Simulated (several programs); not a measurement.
**Many methods on one cell: LuBi (honeycomb monolayer)**

LuBi as a honeycomb monolayer, relaxed with r2SCAN in the unnamed code, was computed with several methods. In-plane lattice: a = 5.035 Å, b = 5.035 Å, γ = 120.0°; thickness between the outer nuclei 0.01 Å. Around Lu lie 3 Bi at 2.91 Å; around Bi lie 3 Lu at 2.91 Å. Note: simulated data, non-magnetic, for a generated structure that need not be the stable one.

```cif
data_structure
_symmetry_space_group_name_H-M 'P 1'
_symmetry_Int_Tables_number 1
_cell_length_a 5.0346
_cell_length_b 5.0346
_cell_length_c 24.6000
_cell_angle_alpha 90.000
_cell_angle_beta 90.000
_cell_angle_gamma 120.000
_cell_volume 540.00
loop_
_atom_site_label
_atom_site_type_symbol
_atom_site_fract_x
_atom_site_fract_y
_atom_site_fract_z
_atom_site_occupancy
Lu1 Lu 0.33333 0.66667 0.33321 1
Bi1 Bi 0.66667 0.33333 0.33345 1
```
The sheet repeats along a and b alone.

Gaps and times are for a single point on this cell. Times are rough, from shared hosts (AMD EPYC 7R13 Processor; Arm Neoverse V1; NVIDIA H100 80GB HBM3), and each method has its own mesh and cell size. A dagger marks a closed or tiny gap in a crystal that DFT finds insulating: a failure of the method or a wrong SCF state. PM6 (MOPAC), PM7 (MOPAC), GFN1-xTB (tblite), GFN2-xTB (tblite) treat a cluster of cells at its zone centre, which samples few k points: where these miss a band edge, the gap comes out too large for that reason alone. Gaps from k meshes are read at a limited set of points (mesh, symmetry points, PBE's band edges), so each method's own least gap may be somewhat smaller. xTB and the PM methods were fitted mostly to molecules, and can miss a solid's gap by electronvolts. Times of the plane-wave ladder aren't listed, since it ran on unlike processors and cards. d marks a direct gap, i an indirect one (no mark: not told apart), a dash a value that wasn't computed or didn't pass its checks.

| method | kind | gap (eV) | atoms computed | processor time |
| --- | --- | --- | --- | --- |
| GFN1-xTB (tblite) | tight binding | 0.84 | cluster | – |
| GFN2-xTB (tblite) | tight binding | 0.25† | cluster | – |
| PM6 (MOPAC) | semi-empirical | 3.41 | cluster | – |
| PM7 (MOPAC) | semi-empirical | 3.83 | cluster | – |
| light PBE (260 eV and a coarse mesh) | light plane-wave | 1.26 i | 2 | 3.9 s |
| LDA | semilocal | 1.14 i | 2 | – |
| PBE | semilocal | 1.28 i | 2 | – |
| PBE+SOC | semilocal | 1.00 i | 2 | – |
| r2SCAN | semilocal | 1.76 i | 2 | – |
| LC-ωPBE | hybrid | 6.29 i | 2 | – |
| PBE0 | hybrid | 2.67 i | 2 | – |
| HSE06 | hybrid | 1.99 i | 2 | – |
| Hartree-Fock | exact exchange | 6.36 i | 2 | – |
| HSE06+SOC | hybrid | 1.65 i | 2 | – |

Against HSE06 (1.99 eV) and with closed or daggered gaps left aside, the nearest gap at the points sampled is that of r2SCAN (-0.23 eV) and the farthest that of Hartree-Fock (+4.37 eV). HSE06 is only a yardstick of convenience, and nearness to it can be luck.

Runs without a result: GLLB-SC (GPAW) (single point), PBE/single zeta (GPAW) (single point).

Only the rows marked +SOC include spin-orbit coupling.
